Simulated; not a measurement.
This input for AuCu3-type GdMg₃ was spoiled on purpose:

```yaml
crystal:
  lattice:
    - [4.6927417895, 0.0, 4.6927417895]
    - [0.0, 4.6927417895, 4.6927417895]
    - [0.0, 0.0, 9.385483579]
  atoms:
    - { symbol: Gd, position: [0.0, 0.0, 0.0], spin: 7.0 }
    - { symbol: Mg, position: [0.0, 0.5, 0.0] }
    - { symbol: Mg, position: [0.5, 0.5, 0.5] }
    - { symbol: Mg, position: [0.5, 0.0, 0.0] }
    - { symbol: Gd, position: [0.0, 0.0, 0.5], spin: -7.0 }
    - { symbol: Mg, position: [0.0, 0.5, 0.5] }
    - { symbol: Mg, position: [0.5, 0.5, 0.0] }
    - { symbol: Mg, position: [0.5, 0.0, 0.5] }
basis:
  ecutwfc: 420
  ecutrho_ratio: 4
kpoints:
  mp_grid: { grid: [8, 8, 4] }
hamiltonian:
  xc: pbe
scf:
  occupations: { method: gaussian, width: 0.05 }
  convergence: { dr2_threshold: -1.0e-06 }
  max_iter: 50
output:
  forces: true
  stress: true
magnetization:
  spin_polarized: true
```

Launched as:
```sh
dft run input.yaml --threads 2 --pin off --max-ram 2662MiB --backend cpu --events-out ev --progress --plain --runs-dir out
```

What is wrong with it?

A threshold that can't be met. Against the sound input: scf.convergence.dr2_threshold: -1e-06 (the cap on iterations is only a precaution).

What the program printed:

```
Error: invalid value for `scf.convergence.dr2_threshold`: must be finite and > 0; got -0.000001 eV
```

The input was refused before any iteration. It ran for 0.02 s on 2 threads of Arm Neoverse V2 (shared host), peak memory 0.031 GiB. The run before the change (PBE, 420 eV, 8×8×4 mesh) gave:

| run | P (GPa) | gap on the mesh (eV) | cell moment (μB) | largest force component (eV/Å) |
| --- | --- | --- | --- | --- |
| sound | 0.0 | metal | 0.00 | 0.000 |

The two runs also differ in their start: the sound one had the moments 8.21, 0.00, 0.00, 0.00, -8.21, 0.00, 0.00, 0.00 μB typed, and went on from the state of an earlier run.

The start was a prototype's sites filled with these elements. The Crystallography Open Database lists the compound in space group Fm-3m, so this is a trial structure.

Of that run: Without a U the 4f levels of Gd lie too near the Fermi level, so their share of the states there, and what hangs on it, is overstated. The run wasn't fully tested for a lower electronic state.
